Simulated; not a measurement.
input.yaml

```yaml
crystal:
  lattice:
    - [5.0195555627, 0.0, 0.0]
    - [-2.5097777813, 4.347062633, 0.0]
    - [0.0, 0.0, 3.0769875599]
  atoms:
    - { symbol: Hf, position: [0.0, 0.0, 0.0] }
    - { symbol: Hf, position: [0.3333333333, 0.6666666667, 0.5] }
    - { symbol: Hf, position: [0.6666666667, 0.3333333333, 0.5] }
hamiltonian:
  xc: lda
  pseudopotentials:
    kind: paw
    paw:
      Hf: "pseudopotentials/Hf.paw"
basis:
  ecutwfc: 420
  fft_grid_basis: typed
kpoints:
  mp_grid: { grid: [7, 7, 10], shift: [0, 0, 0] }
magnetization:
  spin_polarized: false
scf:
  occupations: { method: fermi_dirac, width: 0.1 }
relax:
  max_steps: 60
  f_tol: 0.01
  cell: {}
```

and its output:

```
Warning: the record states the generating functional pbe (its physics header spells it `PBE`), which answers neither for hamiltonian.xc's functional nor for the lda family's — results may be inconsistent (PPs are generated against a specific XC)
Engine: dft, aarch64-unknown-linux-gnu
Pseudopotentials: kind: paw
Pseudopotential: Hf, paw, valence charge 26, recommended cutoff 420 eV (normal) 
Functional definition: SPW92
  exchange = slater_x
  correlation = pw_c
Crystal: 3 atoms, lattice volume = 67.141 Å³
Basis set: ecut = 420 eV, 1301 PW (Γ)
Bands: 47, of which v1, the nominal top of the filled ones, is band 39 counted from 1 (38 counted from 0)
Symmetry: 24 space group operations
Space group: P6/mmm (ITA 191), of the structure as read, at distance tolerance 4.1e-5 Å
k-points: 48 of 490
Non-local potential: Hf, projectors of the file, l = 0: 3, l = 1: 2, l = 2: 2, l = 3: 3
PAW form: soft (Blöchl's): semilocal exchange-correlation on the pseudo side does not see the compensation charge
PAW frozen core: Hf, regenerated for the run's functional, and the local potential with it (the file was generated under x = pbe(κ = 0.804, μ = 0.2195149727645171), c = pbe(β = 0.06672455060314922))
PAW one-centre angular grid: Hf, 590 points (default); XC on 64 Gauss nodes
Initial density: superposition of atomic densities (neutral atoms: chi_scale 0, normalization atom), corrected by the library's trained network
Initial wavefunctions: pseudopotential atomic-orbital guess
Functional: x = slater, c = lda
SCF iter   1: F=—  HF=-46430.434704 eV  |F-HF|=—  |Δ(HF+E_count)|=         —  Δρ=1.25e-2  dr2=3.01e-1  ethr=1.77e-3  ⟨swp⟩=4.9  Hψ=6702  notcnv=0
SCF iter   2: F=—  HF=-46430.394031 eV  |F-HF|=—  |Δ(HF+E_count)|=   4.07e-2  Δρ=4.97e-3  dr2=3.06e-2  ethr=3.86e-4  ⟨swp⟩=1.3  Hψ=2668  notcnv=0
SCF iter   3: F=—  HF=-46430.388846 eV  |F-HF|=—  |Δ(HF+E_count)|=   5.19e-3  Δρ=2.09e-3  dr2=4.82e-3  ethr=3.92e-5  ⟨swp⟩=2.0  Hψ=3451  notcnv=0
SCF iter   4: F=—  HF=-46430.386607 eV  |F-HF|=—  |Δ(HF+E_count)|=   2.24e-3  Δρ=1.18e-3  dr2=1.43e-3  ethr=6.19e-6  ⟨swp⟩=2.0  Hψ=3636  notcnv=0
SCF iter   5: F=—  HF=-46430.386551 eV  |F-HF|=—  |Δ(HF+E_count)|=   5.57e-5  Δρ=5.46e-4  dr2=1.43e-4  ethr=1.83e-6  ⟨swp⟩=2.0  Hψ=4136  notcnv=0
SCF iter   6: F=—  HF=-46430.386457 eV  |F-HF|=—  |Δ(HF+E_count)|=   9.45e-5  Δρ=1.50e-4  dr2=1.53e-5  ethr=1.84e-7  ⟨swp⟩=2.6  Hψ=4204  notcnv=0
SCF iter   7: F=—  HF=-46430.386435 eV  |F-HF|=—  |Δ(HF+E_count)|=   2.12e-5  Δρ=1.39e-4  dr2=7.46e-6  ethr=1.97e-8  ⟨swp⟩=3.0  Hψ=4513  notcnv=0
SCF iter   8: F=—  HF=-46430.386429 eV  |F-HF|=—  |Δ(HF+E_count)|=   6.75e-6  Δρ=3.51e-5  dr2=7.20e-7  ethr=9.56e-9  ⟨swp⟩=2.4  Hψ=4107  notcnv=0
SCF iter   9: F=-46430.386428 eV  HF=-46430.386428 eV  |F-HF|=3.72e-8  |Δ(HF+E_count)|=   2.59e-7  Δρ=6.64e-6  dr2=5.77e-8  ethr=1.28e-10  ⟨swp⟩=4.5  Hψ=11439  notcnv=0
...
iter 1 solved again at ethr=2.68e-9 eV; its pass at ethr=3.10e-3 eV (dr2=2.09e-6 eV) is discarded
SCF iter   1: F=—  HF=-46430.542572 eV  |F-HF|=—  |Δ(HF+E_count)|=         —  Δρ=8.99e-5  dr2=6.07e-7  ethr=2.68e-9  ⟨swp⟩=4.3  Hψ=15298  notcnv=0
SCF iter   2: F=—  HF=-46430.542569 eV  |F-HF|=—  |Δ(HF+E_count)|=   2.59e-6  Δρ=5.88e-5  dr2=8.35e-7  ethr=7.78e-10  ⟨swp⟩=3.0  Hψ=5133  notcnv=0
SCF iter   3: F=—  HF=-46430.542569 eV  |F-HF|=—  |Δ(HF+E_count)|=   2.88e-7  Δρ=3.43e-5  dr2=2.13e-7  ethr=7.78e-10  ⟨swp⟩=2.0  Hψ=3977  notcnv=0
SCF iter   4: F=—  HF=-46430.542569 eV  |F-HF|=—  |Δ(HF+E_count)|=   3.77e-8  Δρ=3.13e-6  dr2=3.81e-9  ethr=2.73e-10  ⟨swp⟩=2.0  Hψ=3911  notcnv=0
SCF iter   5: F=—  HF=-46430.542569 eV  |F-HF|=—  |Δ(HF+E_count)|=   1.47e-9  Δρ=1.06e-6  dr2=7.97e-10  ethr=4.88e-12  ⟨swp⟩=2.1  Hψ=4177  notcnv=0
SCF iter   6: F=—  HF=-46430.542569 eV  |F-HF|=—  |Δ(HF+E_count)|=  7.57e-10  Δρ=7.27e-7  dr2=1.23e-10  ethr=1.02e-12  ⟨swp⟩=2.8  Hψ=4271  notcnv=0
SCF iter   7: F=-46430.542569 eV  HF=-46430.542569 eV  |F-HF|=7.28e-12  |Δ(HF+E_count)|=  8.73e-11  Δρ=7.79e-8  dr2=1.23e-12  ethr=1.00e-12  ⟨swp⟩=6.9  Hψ=12327  notcnv=0
SCF 6 converged in 7 iterations: F = -46430.542569 eV  dr2 = 1.23e-12
relax step   6: F+E_penalty+E_count = -46430.54256900 eV  Δ(F+E_penalty+E_count) = +9.925e-4 eV  max|allowed force component| = 2.591e-16 eV/Å  Δτ_max = 0.0000 Å  P = +0.000 GPa  Ω = 61.884 Å³  stress off target by 3.43e-4 GPa  SCF on the basis re-selected at this cell (its energy is not comparable with the rows above)  (7 SCF iters)
basis re-selected at this cell: Δ(F+E_penalty+E_count) = +9.925e-4 eV, ΔP = -0.000 GPa vs the last step (what re-selecting the basis moved, of the pressure what is left beyond the Pulay correction that the steps carried, after the strain that the cell walked since its last selection, with what the two solves' SCF thresholds leave and, on support functions, any second-order correction that the steps lacked; it is no measure of the basis error at this ecutwfc). This SCF's stress stands 3.43e-4 GPa from its target on what of the cell is left free (relax.cell.stress_tol is 5.00e-2 GPa) and its largest allowed force component is 2.59e-16 eV/Å (relax.f_tol is 1.00e-2 eV/Å): within both
SCF converged after 7 iterations
Free energy (F): -46430.542569 eV
Harris-Foulkes:  -46430.542569 eV  (|F-HF|=7.28e-12)
Internal energy: -46430.464255 eV  (E = F + TS)
E sigma→0 (E₀):  -46430.503412 eV
Entropy (-TS):   -0.078314 eV (-26.105 meV/atom)
Fermi energy:    21.185217 eV
--- Per-component energies (eV) ---
  E_band       = 230.470816
  E_kinetic    = 1283.877928
  E_local      = -14652.592242  (includes V_loc(G=0)·N_el)
  E_nonlocal   = -3697.613159
  E_hartree    = 6931.965427
  E_xc         = -896.038935
  E_vxc        = -803.971003  (∫ρ·V_xc dr)
  E_paw        = -20059.713815  (= ΣΔE_a)
  E_vpaw       = 4236.838387  (= ΣTr[D̂ρ^β])
  E_aug_tail   = -0.000004  (compensation charges beyond the density's cutoff)
  E_ewald      = -15347.721181
  E_core_change = 7.371728  (= ΣΔE_core)
  E_smearing   = -0.078314  (= −TS)
  E_closure    = -0.000000  (closes the sum)
  Σ components = -46430.542569   (vs F -46430.542569, Δ=0.00e0)
--- Forces (eV/Å), atoms counted from 1 ---
  atom   1  Hf     0.00000000    -0.00000000     0.00000000
  atom   2  Hf    -0.00000000     0.00000000     0.00000000
  atom   3  Hf     0.00000000    -0.00000000    -0.00000000
  max |Σ_I F_I| component: 3.70e-17 eV/Å
--- Stress (GPa, compression-positive) ---
        0.000343      -0.000000       0.000000
       -0.000000       0.000343       0.000000
        0.000000       0.000000      -0.000266
  P = ⅓ Tr σ = 0.0001 GPa (0.001 kbar)
--- Relaxed structure (5 steps of the walk, 5 accepted, 1 SCFs on fresh bases) ---
  F+E_penalty+E_count = -46430.54256900 eV   max|allowed force component| = 2.591e-16 eV/Å   (the final SCF, on the basis selected at the relaxed cell)
  cell:  # Å, volume = 61.8842 Å³
    - [4.857976166327677, -2.7938275497867324e-11, -8.721306456082696e-34]
    - [-2.428988083139643, 4.207130771033074, 7.450464887372989e-34]
    - [-5.3461608575086305e-34, 2.18706580534444e-34, 3.0278803972888397]
  atoms:
    - { symbol: Hf, position: [-6.194259188528544e-35, -9.845370730415982e-36, -3.5397833828442393e-35] }
    - { symbol: Hf, position: [0.3333333333333332, 0.6666666666666664, 0.49999999999999994] }
    - { symbol: Hf, position: [0.6666666666666666, 0.3333333333333332, 0.49999999999999994] }
```

The run behind this (3 atoms in its input) took 25 s (wall time) on 2 threads of Arm Neoverse V1. The host was shared, and the program was a development build.
